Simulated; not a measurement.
**BP (WC type): a single-point run**

Wanted: a converged single-point run for BP (WC type), and a check of what comes out. The structure is shown as the input types it.

Method: DFT, PBE, all-electron LAPW, scalar-relativistic.

1 further run of the same task is left out (it didn't finish).

## (1) Starting point

It takes space group P-6m2 (No. 187, hexagonal). Conventional cell: a = 3.010 Å, b = 3.010 Å, c = 2.662 Å, α = 90.00°, β = 90.00°, γ = 120.00°. B (site symmetry -6m2) is surrounded by 6 P at 2.19 Å. P (site symmetry -6m2) has 6 B at 2.19 Å as nearest neighbours.

Structure file:

```cif
data_structure
_symmetry_space_group_name_H-M 'P 1'
_symmetry_Int_Tables_number 1
_cell_length_a 3.0096
_cell_length_b 3.0096
_cell_length_c 2.6618
_cell_angle_alpha 90.000
_cell_angle_beta 90.000
_cell_angle_gamma 120.000
_cell_volume 20.88
loop_
_atom_site_label
_atom_site_type_symbol
_atom_site_fract_x
_atom_site_fract_y
_atom_site_fract_z
_atom_site_occupancy
B1 B 0.00000 0.00000 0.00000 1
P1 P 0.33333 0.66667 0.50000 1
```

## (2) Running it

input.yaml reads:

```yaml
crystal:
  lattice:
    - [3.0095726219, 0.0, 0.0]
    - [-1.5047863109, 2.6063663451, 0.0]
    - [0.0, 0.0, 2.6617970824]
  atoms:
    - { symbol: B, position: [0.0, 0.0, 0.0] }
    - { symbol: P, position: [0.3333333333, 0.6666666667, 0.5] }
kpoints:
  mp_grid: { grid: [1, 1, 1] }
  band_path:
    path:
      - [0.0, 0.0, 0.0]
      - [0.5, 0.0, 0.0]
      - [0.3333333333, 0.3333333333, 0.0]
      - [0.0, 0.0, 0.0]
      - [0.0, 0.0, 0.5]
      - [0.5, 0.0, 0.5]
      - [0.3333333333, 0.3333333333, 0.5]
      - [0.0, 0.0, 0.5]
      - [0.5, 0.0, 0.5]
    npoints: 14
scf:
  occupations: { method: fermi_dirac, width: 0.08 }
  max_iter: 60
hamiltonian:
  xc: pbe
  pseudopotentials: { kind: all_electron, lapw: { basis_error: 0.0005 } }
output:
  forces: true
  stress: true
  eigenvalues: true
  populations: true
```

Launch:

```console
> dft run input.yaml --threads 1 --pin off --max-ram 2048MiB --backend cpu --events-out ev --progress --plain --runs-dir out
```

Q: Will this input give a usable result? If not, why, and what should change?

The program finished normally. It gives a pressure of 83 GPa, which is large; a structure far from rest gives such values too, whatever the setting.

In the input, kpoints.mp_grid.grid is [1, 1, 1]. One k-point can't sample the Brillouin zone of so small a cell.

The test: set kpoints.mp_grid.grid to [13, 13, 11].

Of two timed runs behind this (inputs of 2 atoms), the shorter took 4.2 s of wall time and the longer 17 s, on one thread of Intel Xeon Platinum 8259CL (Skylake/Cascade Lake). The hosts were shared, and the program was a development build.
